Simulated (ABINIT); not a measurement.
A calculation with ABINIT 10.8.3 (patched build) of TePt (ASE script, structure from a POSCAR):

File run.py:

```python
import json, os
import numpy as np
from ase.units import GPa
from ase.calculators.abinit import Abinit, AbinitProfile
from ase.io import read

atoms = read('POSCAR')

profile = AbinitProfile(command='abinit', pp_paths=[os.path.abspath('pseudos')])
params = dict(
    pps='pawxml', xc='PBE',
    ecut=435.3822,
    pawecutdg=870.7644,
    pawxcdev=0,
    kptopt=1,
    ngkpt=[7, 7, 7],
    nshiftk=1,
    shiftk=[0.0, 0.0, 0.0],
    ixc=11,
    nband=12,
    occopt=3,
    tsmear=0.05,
    nstep=100,
    tolvrs=1e-09,
    prtwf=0,
    prtden=0,
)

atoms.calc = Abinit(profile=profile, directory='run', **params)
energy = atoms.get_potential_energy()
forces = atoms.get_forces()
stress = atoms.get_stress()
print(f'energy {energy:.6f} eV')
print('forces (eV/A)')
print(np.round(forces, 5))
print('stress (GPa, Voigt, tension positive)', np.round(stress / GPa, 4))
json.dump(dict(energy=energy, forces=forces.tolist(), stress=stress.tolist(), cell=atoms.cell.tolist(), frac=atoms.get_scaled_positions(wrap=False).tolist()), open('results.json', 'w'))
```

Contents of POSCAR:

```
TePt
1.0
    0.0000000000      3.2450425500      3.2450425500
    3.2450425500      0.0000000000      3.2450425500
    3.2450425500      3.2450425500      0.0000000000
Pt Te
1 1
Direct
    0.0000000000      0.0000000000      0.0000000000
    0.2500000000      0.2500000000      0.2500000000
```

Potentials or basis: JTH PAW PBE v2.0.

Command:

```console
$ python run.py
```

Measurements of this composition are mostly on another form, of space group No. 166.

Task: Write the same calculation in another form: native input, structure from a POSCAR.

Result: As run:

run.abi

```
# Pseudopotentials
pp_dirpath "./"
pseudos "Pt.GGA_PBE-JTH.xml, Te.GGA_PBE-JTH.xml"

# Structure
structure "poscar:POSCAR"
natom 2

# Plane-wave basis
ecut 16.0
pawecutdg 32.0
pawxcdev 0

# k points
kptopt 1
ngkpt 7 7 7
nshiftk 1
shiftk 0.0 0.0 0.0

# Exchange and correlation
ixc 11

# Bands and occupations
nband 12
occopt 3
tsmear 0.00183747

# SCF cycle
nstep 100
tolvrs 1.0e-9

# Output
iomode 3
prtwf 0
prteig 0
prtebands 0
enunit 1
prtden 1
prtvha 1
prtvclmb 1
prtpot 1
```

The input POSCAR:

```
TePt
1.0
    0.0000000000      3.2450425500      3.2450425500
    3.2450425500      0.0000000000      3.2450425500
    3.2450425500      3.2450425500      0.0000000000
Pt Te
1 1
Direct
    0.0000000000      0.0000000000      0.0000000000  Pt
    0.2500000000      0.2500000000      0.2500000000  Te
```

Potentials or basis: JTH PAW PBE v2.0.

The run is started by

```sh
$ abinit run.abi > log 2>&1
```

Both were run:

|  | ASE script, structure from a POSCAR | native input, structure from a POSCAR |
| --- | --- | --- |
| Pressure | -9.9 GPa | -9.9 GPa |
| Band gap on the k mesh | none (metal or under the smearing width) | none (metal or under the smearing width) |
| Valence electrons inside the program's atomic spheres | Pt 8.39; Te 3.00 | Pt 8.39; Te 3.00 |

Keys that steer only the numerical path or the files written may differ.

Run times: of two timed runs behind this (PBE single point; inputs of 2 atoms), the shorter took 18 s of wall time and the longer 19 s, on one thread of Arm Neoverse V1. The hosts were shared with other jobs, which can slow a run.
